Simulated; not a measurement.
Method: r2SCAN, no spin polarisation; PAW, plane waves to 500 eV, 7×7×4 Γ-centred mesh, fermi-dirac occupations (width 0.1 eV), atoms fixed.

Computed maps in the lattice plane spanned by a (left to right, 3.69 Å, 11 points from zero) and b (bottom to top, 7.24 Å, 22 points from zero), 105° apart, at height 0.000 along c. The fields are smooth PAW ones with compensation charges, not the true ones near nuclei.

Valence density. Digits on a logarithmic scale: 0 up to 0.03 e/Å³, each further digit a factor of 1.6, 9 from 1.3 e/Å³ up:
```
99754444699
98655555689
65666766566
56679976654
56899997544
57999997544
57999986544
57999975434
56787654334
45565543333
44444444444
43333455655
54334567876
54345799997
54456899997
54457999997
54457999986
54566799766
66656676665
99865555568
99964444579
99954444599
```

The cell is Cr₃Te₄. Which atoms lie within 0.2 Å of this plane, and where (fractions of a and b)?

Cr at (0.00, 0.00), Te at (0.64, 0.27), Te at (0.36, 0.73). The whole cell:
```yaml
crystal:
  lattice:
    - [0.00000, 3.69030, 0.00000]
    - [7.00264, -1.84515, 0.00000]
    - [3.01565, 0.00000, -5.91855]
  atoms:
    - { symbol: Te, position: [0.10700, 0.21400, 0.55500] }
    - { symbol: Te, position: [0.89300, 0.78600, 0.44500] }
    - { symbol: Cr, position: [0.00000, 0.00000, 0.00000] }
    - { symbol: Te, position: [0.63700, 0.27400, 0.03100] }
    - { symbol: Te, position: [0.36300, 0.72600, 0.96900] }
    - { symbol: Cr, position: [0.25300, 0.50600, 0.70000] }
    - { symbol: Cr, position: [0.74700, 0.49400, 0.30000] }
```

Origin: a known structure type with other elements, at an estimated volume, so it need not be a known compound. Caveats: no spin polarisation, so a magnetic state may lie lower.

Time and hardware: the run behind this (7 atoms in its input) took 2.1 min of wall time on one thread (processor not recorded). The program was a development build.
